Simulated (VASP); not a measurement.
# SiC, mode Grüneisen parameters at the zone centre: which settings are enough?

SiC, F-43m (no. 216), 2 atoms in the cell. PBEsol, mode Grueneisen parameters; PAW potentials Si, C (PBE set). VASP 6.6.1.

Wanted: mode Grüneisen parameters within 0.05.

Geometry: relaxed with this functional.

The series start from Volume step (share): 0.01; Plane-wave cutoff (eV): 520; k mesh: 8x8x8; SCF threshold (eV): 1e-7; Precision mode: Accurate. Each series keeps the choices made before it, and each single choice may use up half of a tolerance. Times cover all steps of a run.

## Volume step (share)

| Volume step (share) | Mode Grüneisen parameters, largest deviation | Time (s) |
|---|---|---|
| 0.01 | 0.000 | 28 |
| 0.003 | 0.000 | 25 |
| 0.03 | 0.000 | 25 |
| 0.06 | 0.000 | 25 |

Chosen: 0.01; no other choice that stays within half of the tolerance saves 30 % of the time.

## Plane-wave cutoff (eV)

| Plane-wave cutoff (eV) | Mode Grüneisen parameters, largest deviation | Time (s) |
|---|---|---|
| 400 | 0.002 | 17 |
| 460 | 0.002 | 24 |
| 520 | 0.003 | 28 |
| 600 | 0.001 | 38 |
| 720 (reference) | 0.000 | 40 |

Chosen: 400, the loosest value from which every tighter one stays within half of the tolerance.

## k mesh

| k mesh | Mode Grüneisen parameters, largest deviation | Time (s) |
|---|---|---|
| 6x6x6 | 0.000 | 11 |
| 8x8x8 | 0.002 | 17 |
| 10x10x10 | 0.001 | 29 |
| 12x12x12 (reference) | 0.000 | 44 |

Chosen: 6x6x6.

## SCF threshold (eV)

| SCF threshold (eV) | Mode Grüneisen parameters, largest deviation | Time (s) |
|---|---|---|
| 0.001 | 0.027 | 6.8 |
| 0.0001 | 0.001 | 7.8 |
| 1e-5 | 0.032 | 9.3 |
| 1e-7 (reference) | 0.000 | 11 |

Chosen: 1e-7; the next looser run is off by more than half of the tolerance, so convergence isn't shown beyond this value.

## Precision mode

| Precision mode | Mode Grüneisen parameters, largest deviation | Time (s) |
|---|---|---|
| Accurate | 0.000 | 11 |
| Normal | 0.001 | 7.2 |
| Single | 0.007 | 9.3 |

Chosen: Accurate; Normal would be accurate enough too and is faster here.

## All choices together

| Input | Mode Grüneisen parameters, largest deviation | Time (s) |
|---|---|---|
| program defaults, k mesh 6x6x6 (naive) | 0.022 | 5.7 |
| chosen settings | 0.004 | 11 |
| reference settings throughout | 0.000 | 98 |

The chosen settings stay within the tolerance of the reference run, but the reference itself isn't shown to be converged in: SCF threshold (eV).

Values of the reference run: Mode Grüneisen parameters: 1.125, 1.125, 1.125.

## The input

INCAR:
```
PREC = Accurate
ENCUT = 400
EDIFF = 1E-7
ISMEAR = 0
SIGMA = 0.02
LREAL = False
LASPH = True
ALGO = Normal
NELM = 120
LWAVE = False
LCHARG = False
GGA = PS
KPAR = 2
IBRION = 6
NFREE = 2
POTIM = 0.015
NSW = 1
ISIF = 2
```

KPOINTS:
```
Automatic mesh
0
Gamma
  6 6 6
  0 0 0
```

POSCAR.step1:
```
CSi
 1.0000000000000000
     0.0000000000000000    2.1717123201460473    2.1717123201460473
     2.1717123201460473    0.0000000000000000    2.1717123201460473
     2.1717123201460473    2.1717123201460473    0.0000000000000000
 Si  C
   1   1
Direct
  0.0000000000000000  0.0000000000000000 -0.0000000000000000
  0.7500000000000000  0.7500000000000000  0.7499999999999999
```

POSCAR.step2:
```
CSi
 1.0000000000000000
     0.0000000000000000    2.1789999999999998    2.1789999999999998
     2.1789999999999998    0.0000000000000000    2.1789999999999998
     2.1789999999999998    2.1789999999999998    0.0000000000000000
 Si  C
   1   1
Direct
  0.0000000000000000  0.0000000000000000 -0.0000000000000000
  0.7500000000000000  0.7500000000000000  0.7499999999999999
```

POSCAR.step3:
```
CSi
 1.0000000000000000
     0.0000000000000000    2.1862392558382120    2.1862392558382120
     2.1862392558382120    0.0000000000000000    2.1862392558382120
     2.1862392558382120    2.1862392558382120    0.0000000000000000
 Si  C
   1   1
Direct
  0.0000000000000000  0.0000000000000000 -0.0000000000000000
  0.7500000000000000  0.7500000000000000  0.7500000000000000
```

Commands (each step's output is kept before the next begins):
```
cat potpaw_PBE.64/Si/POTCAR potpaw_PBE.64/C/POTCAR > POTCAR
cp POSCAR.step1 POSCAR
mpirun -np 2 vasp_std > vasp.out
rm WAVECAR CHG
cp POSCAR.step2 POSCAR
mpirun -np 2 vasp_std > vasp.out
rm WAVECAR CHG
cp POSCAR.step3 POSCAR
mpirun -np 2 vasp_std > vasp.out
```

The naive input happens to agree within the tolerance here, in 5.7 s.

Limits: the long-range field of polar modes isn't in these frequencies, so the longitudinal modes come out as transverse ones; the cell was relaxed beforehand at a higher cutoff and on a dense mesh; whether these settings would do for relaxing it wasn't tried.

The chosen input took VASP 6.6.1 11 s on 2 cores (AMD EPYC 9R45 (Zen 5)), a shared host.

## An input that fails: cutoff far too low

It runs to its end, but against the unchanged starting input it is off by 0.094 in the mode Grüneisen parameters.

Changes against the starting input:
```
(all steps)
- ENCUT = 520
+ ENCUT = 240
```
